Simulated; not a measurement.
**Relaxing phosphorus (A15)**

Level of theory: DFT, revPBE, plane waves (420 eV) with PAW, scalar-relativistic. (PAW data from PBE, frozen cores regenerated.)

k-point mesh 5×5×5, Fermi-Dirac smearing 0.1 eV, no spin polarisation. Cell and atoms relax.

Starting structure:

```cif
data_structure
_symmetry_space_group_name_H-M 'P 1'
_symmetry_Int_Tables_number 1
_cell_length_a 4.9567
_cell_length_b 4.9567
_cell_length_c 4.9567
_cell_angle_alpha 90.000
_cell_angle_beta 90.000
_cell_angle_gamma 90.000
_cell_volume 121.78
loop_
_atom_site_label
_atom_site_type_symbol
_atom_site_fract_x
_atom_site_fract_y
_atom_site_fract_z
_atom_site_occupancy
P1 P 0.00000 0.00000 0.00000 1
P2 P 0.50000 0.50000 0.50000 1
P3 P 0.25000 0.00000 0.50000 1
P4 P 0.75000 0.00000 0.50000 1
P5 P 0.50000 0.25000 0.00000 1
P6 P 0.50000 0.75000 0.00000 1
P7 P 0.00000 0.50000 0.25000 1
P8 P 0.00000 0.50000 0.75000 1
```

**Question.** What cell does the relaxation end in?

**Answer.** Pm-3n with a = 4.918 Å; 14.87 Å³ per atom against 15.22 at the start (-2.3 %).

**Question.** How much energy does the relaxation gain?

**Answer.** 2.1 meV per atom.

Run time: the revPBE relaxation behind this (8 atoms in its input) took 2.2 s (wall time) on 4 threads of Arm Neoverse V1, with a peak memory of 0.41 GiB. Launch command: `dft run input.yaml --threads 4 --pin off --max-ram 8192MiB --backend cpu --events-out ev --progress --plain --runs-dir out`. The host was shared with other jobs. The program was a development build.
